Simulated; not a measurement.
Structure: TiOS as a Janus 2H monolayer, at its r2SCAN minimum. The sheet's in-plane cell has a = 3.085 Å, b = 3.085 Å (γ = 120.0°), and its outermost atoms lie 2.58 Å apart along the normal. Around Ti lie 3 O at 2.00 Å and 3 S at 2.45 Å; around O lie 3 Ti at 2.00 Å and 1 S at 2.58 Å; around S lie 3 Ti at 2.45 Å and 1 O at 2.58 Å.

```cif
data_structure
_symmetry_space_group_name_H-M 'P 1'
_symmetry_Int_Tables_number 1
_cell_length_a 3.0848
_cell_length_b 3.0848
_cell_length_c 29.9635
_cell_angle_alpha 90.000
_cell_angle_beta 90.000
_cell_angle_gamma 120.000
_cell_volume 246.93
loop_
_atom_site_label
_atom_site_type_symbol
_atom_site_fract_x
_atom_site_fract_y
_atom_site_fract_z
_atom_site_occupancy
Ti1 Ti 0.33333 0.66667 0.30897 1
O1 O 0.66667 0.33333 0.33911 1
S1 S 0.66667 0.33333 0.25302 1
```
Two periodic directions, a and b.

The questions ask for values computed with an electronic-structure code on this geometry. All values are calculated for a non-magnetic cell, which may be hypothetical.

(1) What gap does PBE give, and where are the band edges?

(2) Estimate the gap with LDA on 12×12×1.

(3) What does r2SCAN give for the gap (12×12×1 mesh)?

(4) Estimate the gap with LC-ωPBE on 6×6×1.

(5) Order these levels by the gap that they give, smallest first.
A. LC-ωPBE
B. LDA
C. PBE
D. Hartree-Fock
E. r2SCAN
F. PBE0
G. HSE06

(6) What do these levels agree on?

Results:

(1) PBE gives an indirect gap of 0.66 eV, from Γ to K; the least direct gap is 1.46 eV at Γ–M (0.80 of the way from Γ).

(2) LDA gives an indirect gap of 0.59 eV, from Γ to K; the least direct gap is 1.35 eV at Γ–M (0.80 of the way from Γ). The gap differs by -0.07 eV from PBE's.

(3) With r2SCAN the valence top lies at Γ and the conduction bottom at K, 0.87 eV higher; the smallest vertical gap, at Γ–M (0.80 of the way from Γ), is 1.76 eV. The gap differs by +0.21 eV from PBE's.

(4) With LC-ωPBE the valence top lies at Γ and the conduction bottom at K, 6.48 eV higher; the smallest vertical gap, at M, is 7.53 eV. The gap differs by +5.82 eV from PBE's.

(5) B (0.59 eV), C (0.66 eV), E (0.87 eV), G (1.57 eV), F (2.31 eV), A (6.48 eV), D (7.68 eV).

(6) r2SCAN covers 23 % of the step from PBE to HSE06, while HSE06 needs about 8 times r2SCAN's rough cost (on a coarser mesh). Among these functionals the gap stays indirect.

The meshes of the hybrids are coarse, so their gaps aren't converged to the digits shown.

For some runs the program warns that the potential is rough where the density is thin, which bears on empty states near the vacuum.

Timing: 9 timed runs behind this (inputs of 3 atoms) took 2.6 to 75 s of wall time each (median 19 s), on 4 threads of Intel Xeon Platinum 8488C (Sapphire Rapids). Of these: LDA single point, 2.6 s; PBE band structure, 3.5 s; r2SCAN relaxation, 18 s; PBE relaxation, 19 s; PBE0 single point, 57 s; HSE06 single point, 57 s. Launch command: `dft run input.yaml --threads 4 --pin off --max-ram 5529MiB --backend cpu --events-out ev --progress --plain --runs-dir out`. The times give a sense of scale, and aren't a controlled comparison. The hosts were shared, so the times are rough. The program was a development build.
